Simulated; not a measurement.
# Sb, simple cubic: geometry optimisation

These are results of an electronic-structure code, DFT, PBEsol, plane waves (420 eV) with PAW, scalar-relativistic, not measurements. The PAW files were generated under PBE, with cores re-solved for the functional.

k-point mesh 10×10×10, Fermi-Dirac smearing 0.1 eV, no spin polarisation. Cell and atoms relax.

Starting structure:

```cif
data_structure
_symmetry_space_group_name_H-M 'P 1'
_symmetry_Int_Tables_number 1
_cell_length_a 3.0849
_cell_length_b 3.0849
_cell_length_c 3.0849
_cell_angle_alpha 90.000
_cell_angle_beta 90.000
_cell_angle_gamma 90.000
_cell_volume 29.36
loop_
_atom_site_label
_atom_site_type_symbol
_atom_site_fract_x
_atom_site_fract_y
_atom_site_fract_z
_atom_site_occupancy
Sb1 Sb 0.00000 0.00000 0.00000 1
```

Q: The pressure at the start is -1.6 GPa. By how much does the volume change?

A: From 29.36 to 28.63 Å³ per atom, -2.5 %. The final cell has a = 3.059 Å.

Q: How much energy does the relaxation gain?

A: 3.7 meV per atom.

Cost: the PBEsol relaxation behind this needed 2.3 s of wall time on 2 threads of Arm Neoverse V1. The host was shared, and the program was a development build.
